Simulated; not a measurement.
ScAl2: stable or not

The cell was found from a structure generator's guess, not taken from experiment.

Level of theory: DFT PBE, scalar-relativistic, plane waves, PAW. Plane waves to 420 eV, an 8×8×8 mesh through Γ for the 6-atom cell and 0.10 eV Gaussian smearing; no spin polarisation.

```yaml
crystal:
  lattice:
    - [0.00000, 3.79259, 3.79259]
    - [3.79259, 0.00000, 3.79259]
    - [3.79259, 3.79259, 0.00000]
  atoms:
    - { symbol: Sc, position: [0.50000, 0.50000, 0.50000] }
    - { symbol: Sc, position: [0.75000, 0.75000, 0.75000] }
    - { symbol: Al, position: [0.12500, 0.12500, 0.12500] }
    - { symbol: Al, position: [0.62500, 0.12500, 0.12500] }
    - { symbol: Al, position: [0.12500, 0.12500, 0.62500] }
    - { symbol: Al, position: [0.12500, 0.62500, 0.12500] }
```

Energies over the elements count from the elements' standard structures at the same level, with no fitted energy shifts.

Problem. These tests were run: energy against the elements; random kick, then relaxation without symmetry; phonons on a 2×2×2 q mesh. What do they show?

Solution.

```csv
test,result
energy against the elements,−0.48 eV/atom
"random kick, then relaxation without symmetry",returns
phonons on a 2×2×2 q mesh,no imaginary mode on the mesh
```

It fails none of these tests. Whether a mixture of other phases lies lower isn't tested here.

The kick test ran on a coarse mesh. The run for the phonons used an 8×8×8 k mesh and Fermi–Dirac smearing of 0.15 eV.

Wall-clock times, where recorded: PBE single point (2 runs, 6 atoms), 1.8 to 2.7 s each; PBE cell relaxation (2 runs, 6 atoms), 4.7 to 7.3 s each; PBE phonon run, 3.7 min. They ran on one thread of Intel Xeon 6975P-C (Granite Rapids). Each time covers all that its run computed. The hosts were shared, so the times are rough. The program was a development build.
